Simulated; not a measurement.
All cells below were computed with r2SCAN (plane-wave PAW, no spin polarisation, atoms fixed as given).

Task: Rank them by pressure, from most stretched to most compressed.
A.
TeRh (500 eV, 10×10×6 mesh on the cell that ran, as a rule the primitive one, fermi-dirac 0.1 eV)
```
Te Rh
1.0
     1.96257    3.39927    0.00000
    -1.96257    3.39927    0.00000
     0.00000    0.00000    5.94685
Te Rh
2 2
Direct
  0.33330 0.33340 0.25000
  0.66660 0.66670 0.75000
  0.00000 0.00000 0.00000
  0.00000 0.00000 0.50000
```
B.
ZrBeAs (500 eV, 5×5×3 mesh on the cell that ran, as a rule the primitive one, gaussian 0.1385 eV)
```cif
data_structure
_symmetry_space_group_name_H-M 'P 1'
_symmetry_Int_Tables_number 1
_cell_length_a 3.8878
_cell_length_b 3.9005
_cell_length_c 6.4867
_cell_angle_alpha 90.725
_cell_angle_beta 90.494
_cell_angle_gamma 90.343
_cell_volume 98.35
loop_
_atom_site_label
_atom_site_type_symbol
_atom_site_fract_x
_atom_site_fract_y
_atom_site_fract_z
_atom_site_occupancy
As1 As 0.99545 0.49906 0.77537 1
As2 As 0.48098 0.00275 0.21311 1
Zr1 Zr 0.97851 0.50658 0.35810 1
Zr2 Zr 0.50024 0.00287 0.64061 1
Be1 Be 0.99696 0.99447 0.00852 1
Be2 Be 0.49126 0.49543 0.00281 1
```
C.
Ge (500 eV, 13×13×6 mesh on the cell that ran, as a rule the primitive one, fermi-dirac 0.1 eV)
```
Ge
1.0
     1.44095    2.49581    0.00000
    -1.44095    2.49581    0.00000
     0.00000    0.00000    5.34973
Ge
2
Direct
  0.33333 0.33333 0.25000
  0.66667 0.66667 0.75000
```

Result: B (-7.1 GPa), C (-0.6 GPa), A (1.2 GPa).

Origins: ZrBeAs, a known structure type with other elements, at an estimated volume; Ge, a known structure type with other elements, at an estimated volume; TeRh, a known structure type with other elements, at an estimated volume. Caveats for one or more cells: many states at the Fermi level without spin polarisation, so a magnetic state may lie lower; the k mesh is coarse if the cell is a metal.

Time and hardware: 3 timed runs behind this (inputs of 2 to 6 atoms) needed 36 to 44 s of wall time each, on one thread (processor not recorded). The program was a development build.
